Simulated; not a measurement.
HgO: before and after

Computed with DFT PBE, scalar-relativistic, plane waves, PAW. All cells share a 420 eV cutoff and Γ-centred k meshes spaced at most 0.3 Å⁻¹ (0.19 for metals, 2π included).

The start was the CuPt (L1_1) type (R-3m, No. 166), relaxed within its symmetry, which ended in Fm-3m (No. 225). A cell of 8 atoms (4 times the primitive one) was then disturbed at random, relaxed without symmetry and relaxed once more on a fine mesh. The k mesh leaves about 4 meV/atom of noise in metals. No dispersion correction is applied, so the spacing between layers, chains or molecules is poorly fixed, and with it the volume and density. Spin–orbit coupling is left out.

Before:

```
Hg O
1.0
     0.00000    2.46095    2.46095
     2.46095    0.00000    2.46095
     2.46095    2.46095    0.00000
Hg O
1 1
Direct
  0.00000 0.00000 0.00000
  0.50000 0.50000 0.50000
```

After:

Space group C2/c (No. 15). a = 6.739 Å, b = 3.754 Å, c = 6.672 Å, α = 90.00°, β = 116.91°, γ = 90.00°
```csv
atom,site,symmetry,x,y,z
Hg,4a,-1,0.0000,0.0000,0.0000
O,4e,2,0.0000,0.3086,0.7500
```

Question: Is this a distortion of the same structure or a reconstruction, and what lowers the energy?

Answer: A reconstruction, from Fm-3m (No. 225) to C2/c (No. 15). Hg–O bonds form, at 2.03 Å where the closest pair was 2.46 Å apart; the metal becomes a semiconductor on the mesh (1.45 eV).

Question: What does it gain?

Answer: 190 meV/atom, with the volume going from 14.90 to 18.81 Å³/atom. Against the elements the energy goes from -0.13 to -0.32 eV/atom.

This rock-salt form isn't the usual stable structure of the compound.

Cost: 4 runs of about 8.3 core-minutes in all, on Intel Xeon 6975P-C (Granite Rapids) (shared hosts).